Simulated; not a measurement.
Theory: DFT PBE, scalar-relativistic, plane waves, PAW. All cells share a 420 eV cutoff and Γ-centred k meshes spaced about 0.3 Å⁻¹ or finer (0.25 for metals, 2π included). No spin polarisation.

Temperature and zero-point effects are left out.

Two relaxed structures of KZnI3:

A. Space group I4mm (No. 107), tetragonal, a = 5.496 Å, c = 14.888 Å. K has 4 I at 3.65 Å, 4 I at 4.03 Å and 4 Zn at 4.18 Å; Zn is surrounded by 1 I at 2.59 Å, 4 I at 2.88 Å and 4 K at 4.18 Å; around I on a site of symmetry 2mm lie 2 Zn at 2.88 Å and 2 K at 3.65 Å; around I on a site of symmetry 4mm lie 1 Zn at 2.59 Å and 4 K at 4.03 Å.

B. Space group P4mm (No. 99), tetragonal, a = 5.498 Å, c = 7.129 Å. Around K lie 4 I at 3.70 Å, 4 I at 4.00 Å and 4 Zn at 4.22 Å; Zn is surrounded by 1 I at 2.60 Å, 4 I at 2.87 Å and 4 K at 4.22 Å; around I on a site of symmetry 4mm lie 1 Zn at 2.60 Å and 4 K at 4.00 Å; I on a site of symmetry 2mm is surrounded by 2 Zn at 2.87 Å and 2 K at 3.70 Å.

Question: Which would you expect to be lower, and how large is the difference?

Answer: They are level within the accuracy (4 meV/atom apart, with B the lower in these runs). A has space group I4mm (No. 107), 45.0 Å³/atom and a gap of 0.09 eV on its mesh; B has space group P4mm (No. 99), 43.1 Å³/atom and no gap. Counting I atoms around K and Zn (those within 1.25 times the shortest such distance or 1.15 times the sum of covalent radii; a plus sign parts nearer from farther groups), A has K 4+4, Zn 1+4 and B has K 8, Zn 1+4. Both come from trial cells of a structure search, whose lowest cell (R3, 53.2 Å³/atom) lies 106 meV/atom below the lower of the two.

Weakly bound directions are ill-defined at this level, which has no dispersion term (I4mm, P4mm), and this can change margins and order among such cells. These runs have no spin–orbit coupling, which can matter for I. Kohn–Sham gaps at this level usually fall short of measured ones. The missing spin–orbit coupling can work the other way here. The zero gap of P4mm may come from the functional, which often closes small gaps. Small gaps are read on the mesh alone, and bands can cross between its points. Cells relaxed within their symmetry can be saddle points. Some structure types and database cells were kept out of the candidates from the start, so a known form may be missing.

Cost: 3 of the runs behind this (PBE cell relaxation; inputs of 5 atoms) took 75 s to 9.2 min of wall time each, on one thread of Arm Neoverse V2. Launch command: `dft run input.yaml --threads 1 --pin off --max-ram 2560MiB --backend cpu --events-out ev --progress --plain --runs-dir out`. The hosts were shared, so the times are rough. The program was a development build.
